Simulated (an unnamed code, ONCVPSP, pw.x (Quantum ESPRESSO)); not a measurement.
**pw.x on sc Te: one setting changed**

Potential: optimised norm-conserving Vanderbilt (ONCV), ONCVPSP 4.0.1, PBE; core [Kr] 4d10, reference 5s2 5p2; waves: 5s: rc 1.85 bohr, ncon 4, nbas 7, qcut 2.8 1/bohr, 2 projectors, debl 2.2 Ha; 5p: rc 2.05 bohr, ncon 5, nbas 8, qcut 4.4 1/bohr, 2 projectors, debl 1.1 Ha; d scattering state at 0.08 Ha: rc 2.25 bohr, ncon 4, nbas 7, qcut 5 1/bohr, 2 projectors, debl 1.7 Ha; local part: polynomial inside 1.85 bohr (lpopt 5, dvloc0 4 Ha); core correction: polynomial model core, fcfact 0.3. In the d channel the program set the typed energies aside and used 0.050, 1.750 Ha.

The reference run (k-mesh 10³, cutoffs 85/340 Ry, Fermi–Dirac 0.01 Ry, mixing_beta 0.4, conv_thr 1e-9, no spin) gives -0.27 GPa at 32.928 Å³/atom, where all-electron LAPW gives -0.11 GPa. This run, with its own iteration cap, changes ecutrho/ecutwfc to 1, a wrong or extreme entry chosen on purpose.

```
&control
  calculation='scf', prefix='x', pseudo_dir='./', outdir='./tmp', tstress=.true., disk_io='none'
/
&system
  ibrav=0, nat=1, ntyp=1, ecutwfc=85, ecutrho=85, nbnd=10,
  occupations='smearing', smearing='fd', degauss=0.01
/
&electrons
  conv_thr=1e-09, mixing_beta=0.4, electron_maxstep=70
/
ATOMIC_SPECIES
Te 1.0 Te.UPF
CELL_PARAMETERS angstrom
  3.20519988 0.00000000 0.00000000
  0.00000000 3.20519988 0.00000000
  0.00000000 0.00000000 3.20519988
ATOMIC_POSITIONS crystal
Te 0.0000 0.0000 0.0000
K_POINTS automatic
10 10 10 0 0 0
```

```bash
pw.x < Te.scf.in > Te.scf.out
```

Task: How does the run end?

Result: It stops with "set_cutoff: ecutrho <= ecutwfc?!?".

```
Error in routine set_cutoff (1):
     ecutrho <= ecutwfc?!?
```

The run took about 0.6 s on one core of a shared host (Intel(R) Xeon(R) Platinum 8259CL CPU @ 2.50GHz, 96 threads, 755 GiB, load 31).

Quantum ESPRESSO was version 7.5.
